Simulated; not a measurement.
ZrO2 — quadrupolar parameters

The cell is an entry of the Crystallography Open Database (COD) whose atoms were relaxed with PBE, the cell held.

Space group Pca2_1 (No. 29); a = 5.2600, b = 5.0680, c = 5.0770 Å.

```
site  Wyckoff  site symmetry       x       y       z
  Zr       4a              1  0.9690  0.7329  0.7535
  O5       4a              1  0.6315  0.9287  0.8894
  O9       4a              1  0.7672  0.4610  0.0011
```

One atom of each set is listed.

The numbers come from a DFT calculation (PBEsol, plane waves and PAW, scalar-relativistic, 420 eV cutoff, Γ-centred 6×6×6 k-points, Fermi–Dirac smearing 0.02 eV).

V_zz is the principal component of the electric field gradient with the largest magnitude, η = (V_xx − V_yy)/V_zz and C_Q = eQV_zz/h.

⁹¹Zr: I = 5/2, Q = -176.0 mb; ¹⁷O: I = 5/2, Q = -25.58 mb. Nuclear quadrupole moments: year-2017 set (Pyykkö).

(1) Give the quadrupolar parameters of the distinct sites.

Answers

(1) 

```json
{"site": "Zr", "atoms": "4", "first shell": "7 O at 2.04–2.26 Å", "V_xx, V_yy, V_zz (10²¹ V/m²)": "-0.40, -4.02, 4.42", "η": "0.82", "C_Q (MHz)": "-18.8"}
{"site": "O5", "atoms": "4", "first shell": "3 Zr at 2.04–2.16 Å; also 1 Zr at 3.28 Å", "V_xx, V_yy, V_zz (10²¹ V/m²)": "0.32, 2.08, -2.40", "η": "0.74", "C_Q (MHz)": "1.48"}
{"site": "O9", "atoms": "4", "first shell": "4 Zr at 2.13–2.26 Å", "V_xx, V_yy, V_zz (10²¹ V/m²)": "-0.82, -1.27, 2.09", "η": "0.22", "C_Q (MHz)": "-1.29"}
```

Without spin–orbit coupling (the program notes it for Zr) the gradients can shift by some per cent, and by up to a factor of two, as the program warns.

The run took 5.2 s of wall time (17 s of CPU time) and 0.77 GiB at its peak, on 4 threads of AMD EPYC 9R45 (Zen 5) (x86_64; 16 cores open to the job, memory cap 8.0 GiB, no GPU), a shared host with a load of 0.4 a core.
